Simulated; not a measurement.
# Relaxing chromium (diamond)

Computed with an electronic-structure code, DFT, RPBE, plane waves (420 eV) with PAW, scalar-relativistic. The PAW files were generated under PBE, with cores re-solved for the functional.

k-point mesh 11×11×11, Fermi-Dirac smearing 0.05 eV, starting moments 1.50, -1.50 μB. Cell and atoms relax.

Starting structure:

```xyz
2
Lattice="0.0000 2.5298 2.5298 2.5298 0.0000 2.5298 2.5298 2.5298 0.0000" Properties=species:S:1:pos:R:3 pbc="T T T"
Cr    0.6324    0.6324    0.6324
Cr    4.4271    4.4271    4.4271
```

Question: What cell does the relaxation end in?

Answer: Fd-3m (spin ignored) with a = 5.612 Å; 22.09 Å³ per atom against 16.19 at the start (36.4 %).

Question: How much energy does the relaxation gain?

Answer: 212.4 meV per atom.

Question: Which magnetic state does it end in?

Answer: antiferromagnetic, largest moment 3.00 μB in the atomic sphere; moments 3.00, -3.00 μB.

Run time: the RPBE relaxation behind this (2 atoms in its input) took 47 s on 2 threads of Arm Neoverse V2. The host was shared with other jobs. The program was a development build.
